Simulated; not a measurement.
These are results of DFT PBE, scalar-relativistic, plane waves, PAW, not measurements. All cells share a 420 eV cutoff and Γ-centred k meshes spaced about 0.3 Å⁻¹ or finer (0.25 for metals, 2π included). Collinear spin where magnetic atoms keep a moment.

Temperature and zero-point effects are left out.

Compare these two cells of Mg4FeO3, each relaxed at this level.

A. (ferromagnetic moments up to 2.4 μB) Space group P4/mmm (No. 123), tetragonal, a = 2.674 Å, c = 12.163 Å. Mg on its first site has 4 O at 2.30 Å, 5 Mg at 2.65–2.67 Å and 4 Fe at 2.83 Å; around Mg on its second site lie 8 O at 2.31 Å and 6 Mg at 2.65–2.67 Å; around Fe lie 4 Fe at 2.67 Å and 8 Mg at 2.83 Å; O on a site of symmetry 4mm is surrounded by 8 Mg at 2.30–2.31 Å and 5 O at 2.66–2.67 Å; O on a site of symmetry 4/mmm has 8 Mg at 2.31 Å and 6 O at 2.66–2.67 Å.

B. (ferromagnetic moments up to 2.6 μB) Space group P4mm (No. 99), tetragonal, a = 2.932 Å, c = 12.336 Å. Around Mg on its first site lie 4 O at 2.07 Å and 1 O at 2.24 Å; around Mg on its second site lie 6 O at 2.07–2.23 Å; Mg on its third site has 5 O at 2.07–2.14 Å, 8 Mg at 2.93–3.03 Å and 4 Fe at 2.95 Å; Fe has 1 O at 2.10 Å, 4 Mg at 2.74 Å, 4 Fe at 2.93 Å and 4 Mg at 2.95 Å; around O on its first site lie 5 Mg at 2.07–2.12 Å; 3 more sites not described.

Task: Which form is favoured at zero pressure, and by what margin per atom?

Result: B is lower, by 0.39 eV/atom. A has space group P4/mmm (No. 123), 10.9 Å³/atom and no gap on its mesh; B has space group P4mm (No. 99), 13.3 Å³/atom and no gap. Counting O atoms around Fe and Mg (those within 1.25 times the shortest such distance or 1.15 times the sum of covalent radii, 1.27 where that leaves under three; the shortest distance is added where it exceeds 1.18 times the sum of covalent radii; a slash parts the counts of unlike sites), A has Mg 4/8, Fe 2 from 3.4 Å and B has Mg 5/6/8 from 4.4 Å, Fe 1. Both come from trial cells of a structure search, whose lowest cell (P4/nmm, 11.6 Å³/atom) lies 92 meV/atom below the lower of the two.

No dispersion correction is applied, so the spacing and binding between layers, chains or molecules are poorly described (P4mm), and this can change margins and order among such cells. No Hubbard U is applied to the 3d shell of Fe. Another magnetic order may lie lower. Cells relaxed within their symmetry can be saddle points. Some types were kept out of the candidates beforehand, so the set may lack a known form.

Timing: 3 of the runs behind this (PBE cell relaxation; inputs of 8 to 16 atoms) took 4.3 to 13 min of wall time each, on one thread of Intel Xeon Platinum 8259CL (Skylake/Cascade Lake). Launch command: `dft run input.yaml --threads 1 --pin off --max-ram 2560MiB --backend cpu --events-out ev --progress --plain --runs-dir out`. The hosts were shared, and the program was a development build.
